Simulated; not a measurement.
Input

```yaml
crystal:
  lattice:
    - [2.6708411797, 0.0, 0.0]
    - [0.0, 2.6708411797, 0.0]
    - [0.0, 0.0, 2.6708411797]
  atoms:
    - { symbol: Pd, position: [0.0, 0.0, 0.0] }
hamiltonian:
  xc: revpbe
  pseudopotentials:
    kind: paw
    paw:
      Pd: "pseudopotentials/Pd.paw"
basis:
  ecutwfc: 420
  fft_grid_basis: typed
kpoints:
  mp_grid: { grid: [13, 13, 13], shift: [0, 0, 0] }
magnetization:
  spin_polarized: false
scf:
  occupations: { method: fermi_dirac, width: 0.1 }
  lower_state_search: "off"
output:
  stress: true
  write_density: true
  write_potential: true
  elf: true
  volumetric_format: npy
```

and its output:

```
Engine: dft, aarch64-unknown-linux-gnu
Pseudopotentials: kind: paw
Pseudopotential: Pd, paw, valence charge 18, recommended cutoff 420 eV (normal) 
Functional definition: revPBE
  parameter kappa = 1.245
  parameter beta = 0.06672455060314922
  exchange = pbe_x(kappa = kappa, mu = beta*pi^2/3)
  correlation = pbe_c(beta = beta)
Crystal: 1 atoms, lattice volume = 19.052 Å³
Basis set: ecut = 420 eV, 365 PW (Γ)
Bands: 13, of which v1, the nominal top of the filled ones, is band 9 counted from 1 (8 counted from 0)
Symmetry: 48 space group operations
Space group: Pm-3m (ITA 221), of the structure as read, at distance tolerance 2.7e-5 Å
k-points: 84 of 2197
Non-local potential: Pd, projectors of the file, l = 0: 2, l = 1: 2, l = 2: 2, l = 3: 1
PAW form: soft (Blöchl's): semilocal exchange-correlation on the pseudo side does not see the compensation charge
PAW frozen core: Pd, regenerated for the run's functional, and the local potential with it (the file was generated under x = pbe(κ = 0.804, μ = 0.2195149727645171), c = pbe(β = 0.06672455060314922))
PAW one-centre angular grid: Pd, 590 points (default); XC on 64 Gauss nodes
Initial density: superposition of atomic densities (neutral atoms: chi_scale 0, normalization atom), corrected by the library's trained network
Initial wavefunctions: pseudopotential atomic-orbital guess
Functional: x = revpbe(κ = 1.245, μ = 0.2195149727645171), c = pbe(β = 0.06672455060314922)
SCF iter   1: F=—  HF=-6977.883370 eV  |F-HF|=—  |Δ(HF+E_count)|=         —  Δρ=8.79e-3  dr2=8.80e-3  ethr=1.77e-3  ⟨swp⟩=5.0  Hψ=6233  notcnv=0
SCF iter   2: F=—  HF=-6977.881444 eV  |F-HF|=—  |Δ(HF+E_count)|=   1.93e-3  Δρ=3.55e-3  dr2=6.78e-4  ethr=4.89e-5  ⟨swp⟩=1.0  Hψ=1764  notcnv=0
SCF iter   3: F=—  HF=-6977.881448 eV  |F-HF|=—  |Δ(HF+E_count)|=   4.01e-6  Δρ=1.05e-3  dr2=9.45e-5  ethr=3.77e-6  ⟨swp⟩=1.0  Hψ=1093  notcnv=0
SCF iter   4: F=—  HF=-6977.881451 eV  |F-HF|=—  |Δ(HF+E_count)|=   3.30e-6  Δρ=1.11e-4  dr2=1.23e-6  ethr=5.25e-7  ⟨swp⟩=2.4  Hψ=1465  notcnv=0
iter 5 did not close the SCF: its close was put off for the readings that it lacked (scf_convergence_deferred on its scf_iter line)
SCF iter   5: F=-6977.881452 eV  HF=-6977.881452 eV  |F-HF|=3.36e-9  |Δ(HF+E_count)|=   1.21e-6  Δρ=8.45e-6  dr2=5.74e-9  ethr=6.85e-9  ⟨swp⟩=2.5  Hψ=1811  notcnv=0
SCF iter   6: F=-6977.881452 eV  HF=-6977.881452 eV  |F-HF|=6.18e-11  |Δ(HF+E_count)|=   5.05e-9  Δρ=1.30e-6  dr2=3.01e-10  ethr=3.19e-11  ⟨swp⟩=3.9  Hψ=5273  notcnv=0
SCF 1 converged in 6 iterations: F = -6977.881452 eV  dr2 = 3.01e-10
SCF converged after 6 iterations
Free energy (F): -6977.881452 eV
Harris-Foulkes:  -6977.881452 eV  (|F-HF|=6.18e-11)
Internal energy: -6977.834518 eV  (E = F + TS)
E sigma→0 (E₀):  -6977.857985 eV
Entropy (-TS):   -0.046934 eV (-46.934 meV/atom)
Fermi energy:    14.183792 eV
--- Per-component energies (eV) ---
  E_band       = -229.733734
  E_kinetic    = 513.241923
  E_local      = -2192.216954  (includes V_loc(G=0)·N_el)
  E_nonlocal   = 217.382731
  E_hartree    = 885.980395
  E_xc         = -167.637825
  E_vxc        = -209.853098  (∫ρ·V_xc dr)
  E_paw        = -3756.379479  (= ΣΔE_a)
  E_vpaw       = -330.248424  (= ΣTr[D̂ρ^β])
  E_aug_tail   = 0.000213  (compensation charges beyond the density's cutoff)
  E_ewald      = -2478.127362
  E_core_change = -0.078162  (= ΣΔE_core)
  E_smearing   = -0.046934  (= −TS)
  E_closure    = 0.000000  (closes the sum)
  Σ components = -6977.881452   (vs F -6977.881452, Δ=0.00e0)
--- Stress (GPa, compression-positive) ---
       -3.937986      -0.000000      -0.000000
        0.000000      -3.937986       0.000000
       -0.000000       0.000000      -3.937986
  P = ⅓ Tr σ = -3.9380 GPa (-39.380 kbar)
--- Band table (eV; the first three rows and the last of 84) ---
  k-point 0: bands = ["-69.5490", "-35.1293", "-35.1293", "-35.1293", "8.6930", "10.1115", "10.1115", "14.1253", "14.1253", "14.1253", "30.1063", "30.1063", "30.1063"]
  k-point 1: bands = ["-69.5474", "-35.1468", "-35.1279", "-35.1279", "8.8366", "10.1343", "10.2208", "14.0367", "14.0367", "14.1324", "28.9227", "30.3388", "30.3388"]
  k-point 2: bands = ["-69.5430", "-35.1950", "-35.1240", "-35.1240", "9.2164", "10.1980", "10.5778", "13.7997", "13.7997", "14.1522", "26.7077", "31.0014", "31.0014"]
  k-point 83: bands = ["-69.4691", "-35.3634", "-35.3630", "-35.3630", "10.7335", "10.7743", "10.7743", "15.0963", "15.0963", "24.0935", "24.9424", "24.9424", "25.3712"]
```

Timing: the revPBE equation of state behind this took 2 s of wall time on 2 threads (processor not recorded). The program was a development build.
